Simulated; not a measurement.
**Guessed and relaxed cells of Ta5AlB2**

The cell of Ta5AlB2 is invented: random cell by space group and Wyckoff sites (I4/mmm, No. 139). The dimensions are guesses.

start.cif

```cif
data_structure
_symmetry_space_group_name_H-M 'I4/mmm'
_symmetry_Int_Tables_number 139
_cell_length_a 5.2852
_cell_length_b 5.2852
_cell_length_c 8.4780
_cell_angle_alpha 90.000
_cell_angle_beta 90.000
_cell_angle_gamma 90.000
_cell_volume 236.82
loop_
_atom_site_label
_atom_site_type_symbol
_atom_site_symmetry_multiplicity
_atom_site_Wyckoff_symbol
_atom_site_fract_x
_atom_site_fract_y
_atom_site_fract_z
_atom_site_occupancy
Ta1 Ta 8 g 0.00000 0.50000 0.10689 1
Ta2 Ta 2 a 0.00000 0.00000 0.00000 1
Al1 Al 2 b 0.50000 0.50000 0.00000 1
B1 B 4 e 0.00000 0.00000 0.27910 1
```

Method: DFT PBE, scalar-relativistic, plane waves, PAW. Cutoff 420 eV, Gaussian smearing, Γ-centred meshes. Cell and atoms relax first on a coarse mesh, the cell is then made exact in the group found at 0.06 to 0.08 Å, and last on a converged mesh; the steps can't lower the symmetry of their start. No spin polarisation.

end.cif

```cif
data_structure
_symmetry_space_group_name_H-M 'I4/mmm'
_symmetry_Int_Tables_number 139
_cell_length_a 4.3369
_cell_length_b 4.3369
_cell_length_c 12.5565
_cell_angle_alpha 90.000
_cell_angle_beta 90.000
_cell_angle_gamma 90.000
_cell_volume 236.17
loop_
_atom_site_label
_atom_site_type_symbol
_atom_site_symmetry_multiplicity
_atom_site_Wyckoff_symbol
_atom_site_fract_x
_atom_site_fract_y
_atom_site_fract_z
_atom_site_occupancy
Ta1 Ta 8 g 0.00000 0.50000 0.14697 1
Ta2 Ta 2 a 0.00000 0.00000 0.00000 1
Al1 Al 2 b 0.50000 0.50000 0.00000 1
B1 B 4 e 0.00000 0.00000 0.23786 1
```

The symmetry stays I4/mmm (No. 139). The volume per atom stays near 14.8 Å³. The shortest distance goes from 1.81 Å (Ta–Ta) to 2.45 Å (Ta–B). The ratio c/a of the conventional cell changes by a factor of 1.80.

```json
{
  "Volume per atom": "14.76 Å³",
  "Density": "13.41 g/cm³",
  "Formation energy": "−0.02 eV/atom",
  "Gap on the 10×10×10 mesh of the 8-atom cell": "0 eV (a metal)"
}
```

The zero of energy is the elements' standard structures at the same level; no fitted shifts are applied. The formation energy is too near zero to say whether this cell lies below the elements.

The last run used Gaussian smearing of 0.10 eV. For metals, differences of a few meV/atom aren't resolved. These runs have no spin–orbit coupling, which can matter for Ta. A later test with randomly moved atoms came back to the same energy, though modes that don't fit the test's cell weren't probed.

Of two of the runs behind this (PBE cell relaxation; inputs of 8 atoms), the shorter took 37 s of wall time and the longer 1.7 min, on one thread of Intel Xeon 6975P-C (Granite Rapids). Launch command: `dft run input.yaml --threads 1 --pin off --max-ram 2560MiB --backend cpu --events-out ev --progress --plain --runs-dir out`. The hosts were shared, so the times are rough. The program was a development build.
